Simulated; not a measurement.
Tubes are rolled from the relaxed PbSe monolayer (P3m1, bond 2.78 Å, gap on the mesh 2.06 eV), with Pb inside where it is buckled; atoms and period are relaxed, and energies count from the flat sheet.

Level of theory: DFT PBEsol, scalar-relativistic, plane waves, PAW.

Cutoff 420 eV, Gaussian smearing of 0.05 eV, energies at zero smearing, symmetry of each start kept, no spin polarisation.

| start | atoms | k mesh | excess energy (meV/atom) | period (Å) | mean diameter (Å) | gap on the mesh (eV) | highest filled level or Fermi level under vacuum (eV) |
| --- | --- | --- | --- | --- | --- | --- | --- |
| (3,3) | 12 | 1×1×12 | 139.8 | 4.314 | 6.77 | 0.97 | 6.07 |
| (5,0) | 20 | 1×1×7 | 187.0 | 6.927 | 7.17 | 0.80 | 5.77 |

Spin-orbit coupling is left out, which matters for the bands of heavy elements. An odd mesh misses points on the zone edge, so a gap read on it can be too wide.

Cost: 2 runs of about 58 core-minutes in all, on Arm Neoverse V1 (shared hosts).